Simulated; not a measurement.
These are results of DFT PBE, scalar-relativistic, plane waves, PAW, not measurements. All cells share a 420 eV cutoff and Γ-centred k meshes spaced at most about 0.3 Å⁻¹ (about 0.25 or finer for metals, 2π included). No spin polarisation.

All energies are static (0 K, no zero-point motion).

Problem. Which of these relaxed structures of SrLi6 is the lowest in energy?
A.

```xyz
7
Lattice="8.4920 0.0000 0.0000 -4.2460 7.3543 0.0000 0.0000 0.0000 3.3282" Properties=species:S:1:pos:R:3 pbc="T T T"
Li    0.0000    3.1686    0.0000
Li    1.5019    5.7700    0.0000
Li   -1.5019    5.7700    0.0000
Li    4.2460    4.1857    0.0000
Li    2.7441    1.5843    0.0000
Li    5.7479    1.5843    0.0000
Sr    0.0000    0.0000    1.6641
```

B.

```xyz
7
Lattice="6.1423 0.0000 0.0000 0.0000 6.1423 0.0000 0.0000 0.0000 6.1423" Properties=species:S:1:pos:R:3 pbc="T T T"
Li    4.2631    0.0000    0.0000
Li    1.8792    0.0000    0.0000
Li    0.0000    0.0000    4.2631
Li    0.0000    0.0000    1.8792
Li    0.0000    1.8792    0.0000
Li    0.0000    4.2631    0.0000
Sr    3.0711    3.0711    3.0711
```

C.

```xyz
7
Lattice="3.5543 0.0000 0.0000 -1.7772 3.0781 0.0000 0.0000 0.0000 17.2824" Properties=species:S:1:pos:R:3 pbc="T T T"
Li    0.0000    2.0521    9.7770
Li    1.7772    1.0260   12.0394
Li    0.0000    2.0521   14.3257
Li    1.7772    1.0260    2.9567
Li    0.0000    2.0521    5.2430
Li    1.7772    1.0260    7.5054
Sr    0.0000    0.0000    0.0000
```

Solution. C. The next of these, A, lies 97 meV/atom higher. Forms: C P-3m1; A P6/mmm; B Pm-3m. Counting all near atoms (those within 1.25 times the shortest distance at each site; a plus sign parts nearer from farther groups; a slash parts the counts of unlike sites): C has Sr 12, Li 3+9/6+6; A has Sr 14, Li 8; B has Sr 24, Li 1+4. All come from invented guesses. Shaken at random and relaxed again, C came back. Even the lowest of the cells shown lies +0.13 eV/atom against the elements.

Cells without such a test can be saddle points. Some types were kept out of the candidates beforehand, so the set may lack a known form.
